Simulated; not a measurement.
Be2C built on the antifluorite prototype, relaxed with r2SCAN. The symmetry is Fm-3m (No. 225, cubic); a = 4.321 Å in the conventional setting, 6.72 Å³ an atom. C is surrounded by 8 Be at 1.87 Å; Be is surrounded by 4 C at 1.87 Å.

The axes x, y and z are those of this cell:
```yaml
crystal:
  lattice:
    - [0.00000, 2.16049, 2.16049]
    - [2.16049, 0.00000, 2.16049]
    - [2.16049, 2.16049, 0.00000]
  atoms:
    - { symbol: C, position: [0.00000, 0.00000, 0.00000] }
    - { symbol: Be, position: [0.25000, 0.25000, 0.25000] }
    - { symbol: Be, position: [0.75000, 0.75000, 0.75000] }
```

Unstrained: PBE gives an indirect gap of 1.173 eV, from Γ to X; the least direct gap is 4.147 eV at Γ. The r2SCAN gap is indirect, 1.531 eV (Γ to X), below the direct gap of 4.648 eV at Γ. HSE06 gives an indirect gap of 1.912 eV, from Γ to X; the least direct gap is 5.144 eV at Γ. Meshes: PBE 10×10×10, r2SCAN 10×10×10, HSE06 8×8×8. Strains are changes of length per length. After each strain the atoms were relaxed again with r2SCAN in this cell and within any symmetry left, so distortions that break it or need a larger cell weren't tested; points keep the names that they have in the unstrained zone. The values are computed, spin-unpolarised, and not measurements.

(1) Estimate what uniaxial -0.5 % along z, other directions held does to the gap.

(2) One strain changed the r2SCAN stress by xx -11.34, yy -11.34, zz 0.00 GPa (compression positive) and the gap by -0.303 eV (PBE), -0.317 eV (r2SCAN), -0.320 eV (HSE06). Which kind of strain was it, and roughly how large?

(3) One strain changed the r2SCAN stress by xx -5.51, yy -5.51, zz -5.51, xy -3.54, xz -3.54, yz -3.54 GPa (compression positive) and the gap by -0.047 eV (PBE), -0.050 eV (r2SCAN), -0.044 eV (HSE06). Which kind of strain was it, and roughly how large?

(4) Apply epitaxial -0.5 % in the xy plane, free normal strain +0.02 %. How far does the gap move, against the unstrained cell?

(5) One strain changed the r2SCAN stress by xx +10.03, yy +10.03, zz +10.03, xy -5.01, xz -5.01, yz -5.01 GPa (compression positive) and the gap by -0.041 eV (PBE), -0.039 eV (r2SCAN), -0.021 eV (HSE06). Which kind of strain was it, and roughly how large?

Answers

(1) PBE: the gap goes from 1.173 to 1.100 eV (-0.073 eV); the X points, equivalent before, split by 69 meV, and the conduction bottom lies at those like (1/2, 1/2, 0); with r2SCAN the top three valence levels at Γ, degenerate before, become 1+2 from the top over 43 meV. r2SCAN: the gap goes from 1.531 to 1.457 eV (-0.074 eV); the X points, equivalent before, split by 73 meV, and the conduction bottom lies at those like (1/2, 1/2, 0). HSE06: the gap goes from 1.912 to 1.838 eV (-0.074 eV); the X points, equivalent before, split by 72 meV, and the conduction bottom lies at those like (1/2, 1/2, 0). The r2SCAN energy rises by 0.3 meV an atom.

(2) Epitaxial +2.0 % in the xy plane, free normal strain -0.03 %. The pattern of the stress gives the kind; the size needs the stiffness, so it is an estimate.

(3) Uniaxial +3.0 % along [111], other directions held. The pattern of the stress gives the kind; the size needs the stiffness, so it is an estimate.

(4) PBE: the gap goes from 1.173 to 1.138 eV (-0.035 eV); with r2SCAN the top three valence levels at Γ, degenerate before, become 2+1 from the top over 45 meV. r2SCAN: the gap goes from 1.531 to 1.497 eV (-0.035 eV). HSE06: the gap goes from 1.912 to 1.878 eV (-0.034 eV). The r2SCAN energy rises by 0.6 meV an atom.

(5) Epitaxial -2.5 % in the plane normal to [111], free normal strain +0.73 %. The pattern of the stress gives the kind; the size needs the stiffness, so it is an estimate.

The meshes of the hybrids are coarse, so their gaps aren't converged to the digits shown.

The splittings at Γ are without spin-orbit coupling, which regroups them where it is of like size.

Wall-clock times with 3 atoms in the input: PBE single point (6 runs), 0.48 to 0.77 s each; r2SCAN single point (6 runs), 0.85 to 1.4 s each; HSE06 single point (6 runs), 18 to 22 s each. They ran on 4 threads of Arm Neoverse V1. Launch command: `dft run input.yaml --threads 4 --pin off --max-ram 4608MiB --backend cpu --events-out ev --progress --plain --runs-dir out`. The times give a sense of scale, and aren't a controlled comparison. The hosts were shared with other jobs. The program was a development build.
